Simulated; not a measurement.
## GeS, one cell by several methods

```
Ge S
1.0
     0.00000    2.71803    2.71803
     2.71803    0.00000    2.71803
     2.71803    2.71803    0.00000
Ge S
1 1
Direct
  0.00000 0.00000 0.00000
  0.50000 0.50000 0.50000
```

Atoms are numbered in the order listed.

The cell was built from the rocksalt type and relaxed in the same program, and has space group Fm-3m; it needn't be a known or the stable phase.

All numbers are computed: DFT, PBE, PAW with the program's default frozen-core files, scalar-relativistic; DFT, PBE, all-electron LAPW, scalar-relativistic.

For PAW: a Γ-centred 14×14×14 k mesh, Fermi–Dirac smearing of 0.05 eV, cutoff 420 eV, no spin polarisation. LAPW targets a basis error of 1 meV/atom. The runs share mesh, smearing and spin set-up. Plane-wave (PAW) pressures include the program's estimate of the Pulay term.

Stress and pressure are positive in compression.

Levels count from the top of the valence band.

PAW results:

| quantity | PAW |
| --- | --- |
| pressure (GPa) | -0.02 |
| band gap (eV) | 0.113 |
| highest filled level at L (eV) | 0.000 |
| lowest empty level at L (eV) | 0.113 |
| highest filled level at X (eV) | -4.549 |
| lowest empty level at X (eV) | 2.730 |
| highest filled level at K (eV) | -3.263 |
| lowest empty level at K (eV) | 3.327 |

Q: What does LAPW (all electrons) give for the same quantities?

A: 
```json
{"quantity": "pressure (GPa)", "LAPW": "0.01"}
{"quantity": "band gap (eV)", "LAPW": "0.114"}
{"quantity": "highest filled level at L (eV)", "LAPW": "0.000"}
{"quantity": "lowest empty level at L (eV)", "LAPW": "0.114"}
{"quantity": "highest filled level at X (eV)", "LAPW": "-4.549"}
{"quantity": "lowest empty level at X (eV)", "LAPW": "2.729"}
{"quantity": "highest filled level at K (eV)", "LAPW": "-3.263"}
{"quantity": "lowest empty level at K (eV)", "LAPW": "3.327"}
```

Of two timed runs behind this (inputs of 2 atoms), the shorter needed 13 s of wall time and the longer 19 s, on one thread (processor not recorded). The program was a development build.
